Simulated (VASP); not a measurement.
# W: convergence, self-consistent run

W, I4/mmm (no. 139), 1 atom in the cell. PBE with TS; PAW potentials W_sv (PBE set). VASP 6.6.1.

Wanted: energy within 2 meV/atom; stress within 0.2 GPa.

What the run is for: all.

POSCAR:
```
W
1.0
   -1.5823450000      1.5823450000      1.6060801750
    1.5823450000     -1.5823450000      1.6060801750
    1.5823450000      1.5823450000     -1.6060801750
W
1
Direct
    0.0000000000      0.0000000000      0.0000000000
```

The series start from Plane-wave cutoff (eV): 290; Smearing width (eV): 0.1; k-point mesh: 16 × 16 × 16; Precision mode (PREC): Accurate; Electronic threshold (eV): 1e-6; Support grid and gradient cutoff: ADDGRID=False GGA_COMPAT=False. Each series keeps the choices made before it, and each single choice may use up half of a tolerance.

## Plane-wave cutoff (eV)

| Plane-wave cutoff (eV) | Energy less reference (meV/atom) | Stress, largest deviation (GPa) | SCF iterations | Time (s) |
|---|---|---|---|---|
| 180 | 3.5 | 25.06 | 12 | 6.8 |
| 220 | -0.6 | 2.34 | 11 | 7.7 |
| 260 | -0.8 | 1.06 | 11 | 7.7 |
| 290 | 1.3 | 1.03 | 11 | 9.3 |
| 340 | 1.3 | 0.50 | 11 | 15 |
| 390 | 0.2 | 0.10 | 11 | 16 |
| 470 | 0.2 | 0.05 | 11 | 18 |
| 590 (reference) | 0.0 | 0.00 | 11 | 22 |

Chosen: 470, the loosest value from which every tighter one stays within half of the tolerance.

## Smearing width (eV)

| Smearing width (eV) | Energy less reference (meV/atom) | Stress, largest deviation (GPa) | SCF iterations | Time (s) |
|---|---|---|---|---|
| 0.4 | -2.2 | 0.35 | 11 | 19 |
| 0.3 | -1.4 | 0.28 | 11 | 18 |
| 0.2 | -0.5 | 0.16 | 11 | 18 |
| 0.15 | -0.3 | 0.10 | 11 | 18 |
| 0.1 | -0.1 | 0.04 | 11 | 18 |
| 0.05 (reference) | 0.0 | 0.00 | 11 | 18 |

Chosen: 0.15.

These runs use the 16 × 16 × 16 mesh, and narrower widths need denser meshes.

## k-point mesh

| k-point mesh | Energy less reference (meV/atom) | Stress, largest deviation (GPa) | SCF iterations | Time (s) |
|---|---|---|---|---|
| 5 × 5 × 5 | -48.6 | 0.61 | 11 | 5.3 |
| 7 × 7 × 7 | 68.0 | 4.00 | 11 | 6.0 |
| 9 × 9 × 9 | -9.0 | 0.72 | 11 | 7.6 |
| 11 × 11 × 11 | 22.6 | 0.91 | 11 | 9.7 |
| 13 × 13 × 13 | -11.0 | 0.80 | 11 | 13 |
| 16 × 16 × 16 | -0.5 | 0.41 | 11 | 18 |
| 19 × 19 × 19 | 0.6 | 0.13 | 11 | 27 |
| 23 × 23 × 23 | -0.6 | 0.06 | 11 | 43 |
| 27 × 27 × 27 (reference) | 0.0 | 0.00 | 11 | 69 |

Chosen: 23 × 23 × 23.

## Precision mode (PREC)

| Precision mode (PREC) | Energy less reference (meV/atom) | Stress, largest deviation (GPa) | SCF iterations | Time (s) |
|---|---|---|---|---|
| SingleN | 0.3 | 0.04 | 11 | 20 |
| Normal | 0.0 | 0.00 | 11 | 21 |
| Accurate (reference) | 0.0 | 0.00 | 11 | 43 |

Chosen: SingleN.

## Electronic threshold (eV)

| Electronic threshold (eV) | Energy less reference (meV/atom) | Stress, largest deviation (GPa) | SCF iterations | Time (s) |
|---|---|---|---|---|
| 0.001 | -0.1 | 0.82 | 9 | 18 |
| 0.0001 | -0.1 | 0.82 | 9 | 18 |
| 1e-5 | 0.0 | 0.02 | 10 | 20 |
| 1e-6 | 0.0 | 0.01 | 11 | 20 |
| 1e-7 | 0.0 | 0.00 | 13 | 24 |
| 1e-8 (reference) | 0.0 | 0.00 | 13 | 25 |

Chosen: 1e-5.

## Support grid and gradient cutoff

| Support grid and gradient cutoff | Energy less reference (meV/atom) | Stress, largest deviation (GPa) | SCF iterations | Time (s) |
|---|---|---|---|---|
| ADDGRID=False GGA_COMPAT=False | 0.0 | 0.00 | 10 | 20 |
| ADDGRID=True GGA_COMPAT=False | crashed | crashed | 10 | 17 |
| ADDGRID=False GGA_COMPAT=True | 0.0 | 0.01 | 10 | 20 |

Chosen: ADDGRID=False GGA_COMPAT=False; no other choice that stays within half of the tolerance saves 30 % of the time.

VASP's message at the runs that stop: ERROR: ADDGRID=.TRUE. is not supported for TS correction methods.

## All choices together

| Input | Energy less reference (meV/atom) | Stress, largest deviation (GPa) |
|---|---|---|
| the program's defaults (naive) | -37.7 | 4.52 |
| chosen settings | -0.1 | 0.04 |
| reference settings throughout | 0.0 | 0.00 |

The tolerance is met.

Values of the reference run: Stress: -13.62, 0, 0, 0, -13.62, 0, 0, 0, -18.43 GPa.

## The input

INCAR:
```
ADDGRID = F ; ALGO = Normal
EDIFF = 1E-5 ; ENCUT = 470
GGA = PE ; GGA_COMPAT = F
ISIF = 2 ; ISMEAR = 1
IVDW = 2 ; LASPH = T
LCHARG = F ; LREAL = F
LWAVE = F ; NELM = 120
PREC = SingleN ; SIGMA = 0.15
```

KPOINTS:
```
Automatic mesh
0
Gamma
  23 23 23
  0 0 0
```

Commands:
```
cat potpaw_PBE.64/W_sv/POTCAR > POTCAR
mpirun -np 1 vasp_std > vasp.out
```

The chosen input took VASP 6.6.1 20 s on 1 core (Intel Xeon 6975P-C (Granite Rapids)), a shared host.

## An input that fails: too few bands

VASP's message: The number of bands is not sufficient to hold all electrons. I am sorry, but this calculation does not make sense. If you want to calculate only selected states, you need to set either EFERMI or EREF. EREF specifies around which energy states are supposed to be calculated. I found NBANDS = 6, NELECT = ….

Changes against the starting input:
```
- NELM = 120
+ NELM = 92
+ NBANDS = 6
```
